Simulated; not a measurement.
**Energy ranking of Be₂Zn₃O₅ structures**

The calculation used DFT PBE, scalar-relativistic, plane waves, PAW. Settings: cutoff 420 eV, Γ-centred meshes spaced at most about 0.3 Å⁻¹ (2π included), Gaussian smearing. No spin polarisation.

Energies over the elements count from the elements' standard structures at the same level (O₂ as a molecule), with no fitted energy shifts.

These are static total energies at zero pressure. The comparison covers the computed candidates alone. Kohn–Sham gaps at this level usually fall short of measured ones.

Invented guesses were relaxed alike, and ends that match in structure were merged. ΔE counts from the first row. Coordination counts O atoms around Be and Zn (those within 1.25 times the shortest such distance or 1.15 times the sum of covalent radii, 1.27 where that leaves under three; the shortest distance is added where it exceeds 1.18 times the sum of covalent radii). The ends were matched against large subsets of the Crystallography Open Database and the Materials Project, so a missing match doesn't prove that a structure is unreported.

```tsv
#	reached from	type and space group	atoms	Å³/atom	coordination	ΔE (meV/atom)	gap on mesh (eV)	in databases
1	a relaxed cell, shaken at random and relaxed again	I-4m2 (No. 119)	10	9.9	Be 4, Zn 4	0	1.78	no match
2	Be and Zn ordered on rock salt sites	R-3m (No. 166)	10	8.5	Be 6 from 1.9 Å, Zn 6	319	2.21	no match
3	Be and Zn ordered on rock salt sites	I4/mmm (No. 139)	10	8.8	Be 6, Zn 6	409	1.33	no match
```

The lowest: Space group I-4m2 (No. 119), tetragonal, a = 2.978 Å, c = 22.373 Å. Around Be lie 4 O at 1.72 Å; Zn on a site of symmetry 2mm has 4 O at 1.97 Å; Zn on a site of symmetry -4m2 has 4 O at 1.98 Å; O on a site of symmetry -4m2 has 4 Zn at 1.97 Å; O on a site of symmetry 2mm has 2 Be at 1.72 Å and 2 Zn at 1.97 Å; 1 more site not described. Its energy over the elements is −1.842 eV/atom. It lies below the elements, which doesn't yet make it stable against other compounds or structures. An observed structure of this formula, if there is one, may be missing.

```cif
data_structure
_symmetry_space_group_name_H-M 'I-4m2'
_symmetry_Int_Tables_number 119
_cell_length_a 2.9783
_cell_length_b 2.9783
_cell_length_c 22.3727
_cell_angle_alpha 90.000
_cell_angle_beta 90.000
_cell_angle_gamma 90.000
_cell_volume 198.45
loop_
_atom_site_label
_atom_site_type_symbol
_atom_site_symmetry_multiplicity
_atom_site_Wyckoff_symbol
_atom_site_fract_x
_atom_site_fract_y
_atom_site_fract_z
_atom_site_occupancy
Be1 Be 4 e 0.00000 0.00000 0.40379 1
Zn1 Zn 4 e 0.00000 0.00000 0.19238 1
Zn2 Zn 2 a 0.00000 0.00000 0.00000 1
O1 O 2 c 0.00000 0.50000 0.25000 1
O2 O 4 f 0.50000 0.00000 0.36558 1
O3 O 4 f 0.00000 0.50000 0.44200 1
```

The second: Space group R-3m (No. 166), trigonal, a = 2.854 Å, c = 36.174 Å. Be has 6 O at 1.93 Å; Zn on a site of symmetry 3m has 6 O at 2.11–2.13 Å; around Zn on a site of symmetry -3m lie 6 O at 2.13 Å; O on a site of symmetry -3m has 6 Zn at 2.11 Å; 2 more sites not described. Counting O atoms around Be and Zn, the first has Be 4, Zn 4 and the second has Be 6 from 1.9 Å, Zn 6. Shaken at random and relaxed again, row 2 falls into row 1, 0.32 eV/atom lower, so it is a saddle point or a shallow minimum. Cells without such a test can be saddle points. Some candidate types were left out of the draw beforehand, so a known form may be missing.
